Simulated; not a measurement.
Settings compared: MnO2

The input file (plane waves):

```yaml
crystal:
  lattice:
    - [4.3906252, 0.0, 0.0]
    - [0.0, 4.3906252, 0.0]
    - [0.0, 0.0, 2.88618484]
  atoms:
    - { symbol: Mn, position: [0.0, 0.0, 0.0], spin: 2.8 }
    - { symbol: Mn, position: [0.5, 0.5, 0.5], spin: 2.8 }
    - { symbol: O, position: [0.304, 0.304, 0.0] }
    - { symbol: O, position: [0.696, 0.696, 0.0] }
    - { symbol: O, position: [0.804, 0.196, 0.5] }
    - { symbol: O, position: [0.196, 0.804, 0.5] }
kpoints:
  mp_grid: { grid: [4, 4, 6], shift: [0, 0, 0] }
magnetization:
  spin_polarized: true
scf:
  occupations: { method: fermi_dirac, width: 0.0745 }
hamiltonian:
  pseudopotentials: { kind: paw }
  xc: r2scan
  hubbard:
    projectors: all-electron-ortho-atomic
    sites: [{ species: Mn, l: d, u_eff: 3.86 }]
basis:
  ecutwfc: 500
output:
  forces: true
  stress: true
  eigenvalues: true
```

Run with:

```bash
dft run input.yaml --threads 1 --pin off --max-ram 2560MiB --backend cpu --events-out ev --progress --plain --runs-dir out
```

Origin of the cell: a known structure type with other elements, at an estimated volume, so it need not be a known compound.

Output of this run (shortened):

```
Mn: projections on atomic orbitals take those of the free atom [Ne] 3s2 3p6 3d5 4s2, of charge +0.00 (hamiltonian.pseudopotentials.projection_atoms); the dataset's partial waves leave at most […]
O: projections on atomic orbitals take those of the free atom [He] 2s2 2p4, of charge +0.00 (hamiltonian.pseudopotentials.projection_atoms); the dataset's partial waves leave at most 1.9e-8 o […]
Pseudopotentials: kind: paw
Pseudopotential: Mn, paw, valence charge 15, recommended cutoff 500 eV (meta_gga), Mn.paw
Pseudopotential: O, paw, valence charge 6, recommended cutoff 500 eV (meta_gga), O.paw
Functional definition: r2SCAN
  exchange = r2scan_x(k0 = k0, k1 = k1, a1 = a1)
  correlation = r2scan_c
Crystal: 6 atoms, lattice volume = 55.639 Å³
Basis set: ecut = 500 eV, 1431 PW (Γ), exchange–correlation on 144×144×96 points (64 copies of the dense FFT grid, shifted against one another)
Bands: 36, of which v1, the nominal top of the filled ones, is band 27 counted from 1 (26 counted from 0)
[… 11 lines left out …]
Initial density: superposition of atomic densities (chi_scale 0.1, normalization cell, long waves kept (reshape's long-wave potential 0.00 eV rms))
Starting moments: Σ|m| = 5.6 μB on 2 of 6 sites
Functional: x = r2scan, c = r2scan; τ floored in thin density (d = 2e-4 eV/Å³)
SCF iter   1: F=—  HF=-10076.442123 eV  Δρ=1.43e-1  dr2=1.32e1  dr2_τ=6.63e-2  dr2_m=2.23e0  M=6.189 μB ∫|m|=7.116 μB
SCF iter   2: F=—  HF=-10075.389580 eV  Δρ=3.53e-2  dr2=1.30e0  dr2_τ=6.80e-2  dr2_m=1.18e-1  M=6.005 μB ∫|m|=7.358 μB  defer=47  κ⁻¹=1.0e0(r=1)
SCF iter   3: F=—  HF=-10076.852718 eV  Δρ=2.46e-2  dr2=7.13e-1  dr2_τ=1.11e-2  dr2_m=8.29e-3  M=6.016 μB ∫|m|=7.442 μB  defer=52  κ⁻¹=3.3e-3(r=2)
SCF iter   4: F=—  HF=-10078.053611 eV  Δρ=1.66e-2  dr2=3.21e-1  dr2_τ=9.15e-3  dr2_m=7.07e-3  M=6.050 μB ∫|m|=7.515 μB  defer=52  κ⁻¹=1.5e-4(r=3)
SCF iter   5: F=—  HF=-10078.421225 eV  Δρ=1.24e-2  dr2=1.29e-1  dr2_τ=3.08e-3  dr2_m=8.20e-3  M=6.022 μB ∫|m|=7.405 μB  defer=52  κ⁻¹=7.3e-5(r=4)
[… 9 lines left out …]
SCF iter  15: F=—  HF=-10078.931918 eV  Δρ=7.68e-5  dr2=5.84e-6  dr2_τ=9.20e-8  dr2_m=2.14e-7  M=6.031 μB ∫|m|=7.024 μB  defer=56  κ⁻¹=3.6e-4(r=7)
SCF iter  16: F=—  HF=-10078.931968 eV  Δρ=5.82e-5  dr2=1.25e-6  dr2_τ=5.31e-8  dr2_m=4.46e-7  M=6.031 μB ∫|m|=7.018 μB  defer=56  κ⁻¹=6.3e-5(r=8)
SCF iter  17: F=—  HF=-10078.931983 eV  Δρ=4.09e-5  dr2=1.01e-6  dr2_τ=1.74e-8  dr2_m=8.65e-8  M=6.031 μB ∫|m|=7.014 μB  defer=56  κ⁻¹=3.4e-5(r=8)
SCF iter  18: F=—  HF=-10078.931985 eV  Δρ=2.34e-5  dr2=4.42e-7  dr2_τ=6.81e-9  dr2_m=9.49e-9  M=6.031 μB ∫|m|=7.013 μB  defer=56  κ⁻¹=2.7e-6(r=8)
SCF iter  19: F=-10078.931985 eV  HF=-10078.931985 eV  Δρ=7.09e-6  dr2=4.30e-8  dr2_τ=8.45e-10  dr2_m=1.08e-9  M=6.031 μB ∫|m|=7.013 μB
SCF 1 converged in 19 iterations: F = -10078.931985 eV  dr2 = 4.30e-8
this state was not tested for a lower state beside it, because the mixer in use, unlike msr1, does not test its closes by its own steps (another_mixer; see scf.mixing.algorithm and scf.lower_state_search)
SCF converged after 19 iterations
Magnetization: 6.0306 μB (30.0153 up, 23.9847 down)
Absolute magnetization: 7.0379 μB (∫|ρ↑−ρ↓|, with the PAW one-centre terms)
Spin contamination: 0.2287 ħ² per cell (⟨S²⟩ above its minimum at these occupations)
Per-site moments (μB) at R_I (Å): [(2.775891, 0.778644), (2.775891, 0.778644), (-0.086501, 0.778644), (-0.086501, 0.778644), (-0.086501, 0.778644), (-0.086501, 0.778644)]
Free energy (F): -10078.931985 eV
Harris-Foulkes:  -10078.931985 eV  (|F-HF|=1.57e-9)
Internal energy: -10078.926021 eV  (E = F + TS)
E sigma→0 (E₀):  -10078.929003 eV
Entropy (-TS):   -0.005964 eV (-0.994 meV/atom)
Fermi energy:    10.198481 eV
--- Per-component energies (eV) ---
  E_band       = -665.026921
  E_kinetic    = 1301.550650
  E_local      = -5438.852018  (includes V_loc(G=0)·N_el)
  E_nonlocal   = 664.758346
  E_hartree    = 2131.914266
  E_xc         = -512.734814
  E_vxc        = -744.121186  (∫ρ·V_xc dr)
  E_hubbard    = 4.631787  (on-site DFT+U / exact-exchange correction)
  E_vhub       = -9.572231  (the Hubbard potential's part of the band-sum identity)
  E_paw        = -3247.765162  (= ΣΔE_a)
  E_vpaw       = -751.070182  (= ΣTr[D̂ρ^β])
  E_aug_tail   = 0.004023  (compensation charges beyond the density's cutoff)
  E_vtau       = 48.434688  (kinetic-family band-sum trace: ∫τ·v_τ [+ j·A + Jᵃ·Aᵃ] dr)
[… 8 lines left out …]
  atom   3  O      0.145212     0.145212     0.000000
  atom   4  O     -0.145212    -0.145212     0.000000
  atom   5  O      0.145212    -0.145212     0.000000
  atom   6  O     -0.145212     0.145212     0.000000
  max |Σ_I F_I| component: 5.55e-17 eV/Å
--- Stress (GPa, compression-positive) ---
        3.680828       0.000000       0.000000
        0.000000       3.680828       0.000000
        0.000000       0.000000       5.058844
  P = ⅓ Tr σ = 4.1402 GPa (41.402 kbar)
Occupation matrices written to <dir>
```

The same input was run again with these changes:

1. `hamiltonian.xc` r2scan → revpbe; `hamiltonian.hubbard` { projectors: all-electron-ortho-atomic, sites: [{ species: Mn, l: d, u_eff: 3.86 }] } → { sites: [{ species: Mn, l: d, u_eff: 6.0 }], double_counting: fll }
2. `hamiltonian.dispersion` default → d4; `scf.mixing.algorithm` default → anderson; `scf.mixing.beta` default → 0.2; `scf.mixing.ndim` default → 8
3. `scf.initial_density.chi_scale` default → 0.0; `scf.occupations.method` fermi_dirac → gaussian; `scf.occupations.width` 0.0745 → 0.01; `kpoints.mp_grid.shift` [0, 0, 0] → [0.5, 0.5, 0.5]
4. `scf.algorithm` default → density_mixing; `basis.ecutrho_ratio` default → 12

| run | end | SCF iterations | P (GPa) | max force component (eV/Å) | moment (μB) | ΔE(σ→0) (meV/atom) |
| --- | --- | --- | --- | --- | --- | --- |
| base | converged | 19 | 4.14 | 0.145 | 6.03 | 0 |
| 1 | converged | 14 | 21.73 | 0.026 | 6.04 | – |
| 2 | converged | 21 | 2.67 | 0.148 | 6.03 | – |
| 3 | converged | 16 | 3.83 | 0.152 | 6.00 | -0.13 |
| 4 | converged | 17 | 4.14 | 0.145 | 6.03 | 0.00 |

Energies are compared only where functional, datasets, charge and starting cell are the same.

Caveats of the base run: one start, so the magnetic state may not be the lowest; the k mesh is coarse if the cell is a metal.

Run 1: forces of this functional can be a tenth off on datasets made under PBE.

Time of the base run: 19 s on 1 thread of AMD EPYC 7R13 Processor (Zen 3), on a shared host, peak memory 0.65 GiB, from the program's own first density.
